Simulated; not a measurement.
Computed with DFT PBE, scalar-relativistic, plane waves, PAW. All cells share a 420 eV cutoff and Γ-centred k meshes spaced about 0.3 Å⁻¹ or finer (0.25 for metals, 2π included). No spin polarisation in the final relaxations.

Temperature and zero-point effects are left out. All come from trial cells, and lower structures may exist.

**Question.** Order these relaxed structures of Ti2C5 by energy, lowest first, with the energy over the lowest of them.
1.

```
Ti C
1.0
     2.69782    0.00000    0.00000
    -1.34891    2.33638    0.00000
     0.00000    0.00000   10.63102
Ti C
2 5
Cartesian
  0.0000 1.5576 1.3013
  1.3489 0.7788 9.3297
  0.0000 0.0000 3.2282
  1.3489 0.7788 3.1894
  0.0000 0.0000 7.4028
  0.0000 1.5576 7.4416
  0.0000 0.0000 0.0000
```

2.

```
Ti C
1.0
     6.26586   -1.31790    0.00000
     6.26586    1.31790    0.00000
    -0.76554    0.00000    4.27061
Ti C
2 5
Direct
  0.58132 0.58132 0.79870
  0.41868 0.41868 0.20130
  0.24353 0.24353 0.91238
  0.25045 0.25045 0.57864
  0.75647 0.75647 0.08762
  0.74955 0.74955 0.42136
  0.00000 0.00000 0.00000
```

3.

```
Ti C
1.0
     3.25898    0.00000    0.00000
    -1.62949    2.82236    0.00000
     0.00000    0.00000    9.83320
Ti C
2 5
Direct
  0.66667 0.33333 0.85608
  0.66667 0.33333 0.14392
  0.00000 0.00000 0.23458
  0.00000 0.00000 0.76542
  0.00000 0.00000 0.50000
  0.00000 0.00000 0.36966
  0.00000 0.00000 0.63034
```

**Answer.** 1 (0 meV/atom), 2 (44 meV/atom), 3 (355 meV/atom). Forms: 1 P-3m1; 2 C2/m; 3 P-6m2. Counting C atoms around Ti (those within 1.25 times the shortest such distance or 1.15 times the sum of covalent radii, 1.27 where that leaves under three; a plus sign parts nearer from farther groups): cell 1 has Ti 3+6; cell 2 has Ti 2+3; cell 3 has Ti 3. Cell 1 holds C–C nets (shortest 1.56 Å); cell 2 holds C–C nets (shortest 1.47 Å); cell 3 holds C–C units of three or more atoms (shortest 1.28 Å). Even the lowest lies +0.17 eV/atom against the elements.

A magnetic state wasn't ruled out in cells without spin, among them P-6m2. With atoms moved at random, P-3m1 and C2/m came back. Without a clear test, and held by symmetry: P-6m2.

Some structure types and database cells were kept out of the candidates from the start, so a known form may be missing.

Timing: 6 of the runs behind this (PBE cell relaxation; inputs of 7 atoms) took 29 s to 6.8 min of wall time each (median 86 s), on one thread of Intel Xeon Platinum 8259CL (Skylake/Cascade Lake). Launch command: `dft run input.yaml --threads 1 --pin off --max-ram 2560MiB --backend cpu --events-out ev --progress --plain --runs-dir out`. The hosts were shared, so the times are rough. The program was a development build.
